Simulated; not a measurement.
Theory: DFT PBE, scalar-relativistic, plane waves, PAW. Settings: cutoff 420 eV, Γ-centred meshes spaced at most about 0.3 Å⁻¹, and about 0.25 Å⁻¹ or finer for metals (2π included), Gaussian smearing. No spin polarisation.

These are static total energies at zero pressure.

Compare these two cells of Ca5SnN, each relaxed at this level.

A. Space group P3m1 (No. 156), trigonal, a = 3.690 Å, c = 17.992 Å. Ca on its first site is surrounded by 3 Sn at 3.30 Å, 6 Ca at 3.69 Å and 3 Ca at 3.97 Å; around Ca on its second site lie 12 Ca at 3.69–3.97 Å; around Ca on its third site lie 3 N at 2.43 Å, 3 Ca at 3.27 Å, 6 Ca at 3.69 Å and 3 Ca at 4.19 Å; Sn is surrounded by 3 Ca at 3.30 Å, 3 Ca at 3.51 Å, 6 Sn at 3.69 Å and 1 N at 4.11 Å; N has 6 Ca at 2.43–2.50 Å, 6 N at 3.69 Å and 1 Sn at 4.11 Å; 2 more sites not described.

B. Space group I4mm (No. 107), tetragonal, a = 4.891 Å, c = 17.497 Å. Ca on a site of symmetry 4mm is surrounded by 1 N at 2.37 Å, 8 Ca at 3.48–3.58 Å and 1 Sn at 3.58 Å; Ca on a second site of symmetry 4mm has 1 N at 2.31 Å, 5 Ca at 3.15–3.30 Å and 4 Sn at 3.49 Å; Ca on a site of symmetry 2mm is surrounded by 2 N at 2.45 Å, 8 Ca at 3.30–3.48 Å and 2 Sn at 3.65 Å; Sn has 9 Ca at 3.49–3.65 Å; N is surrounded by 6 Ca at 2.31–2.45 Å; 1 more site not described.

Question: Which would you expect to be lower, and how large is the difference?

Answer: A is lower, by 18 meV/atom. A has space group P3m1 (No. 156), 30.3 Å³/atom and no gap on its mesh; B has space group I4mm (No. 107), 29.9 Å³/atom and no gap. Both come from invented guesses. The lowest form computed isn't among them: it has space group Cm (No. 8), 31.9 Å³/atom and lies 52 meV/atom below the best shown.

For metals, differences of a few meV/atom aren't resolved. A magnetic state wasn't ruled out in cells without spin, among them P3m1, I4mm. Cells relaxed within their symmetry can be saddle points. Some types were kept out of the candidates beforehand, so the set may lack a known form.
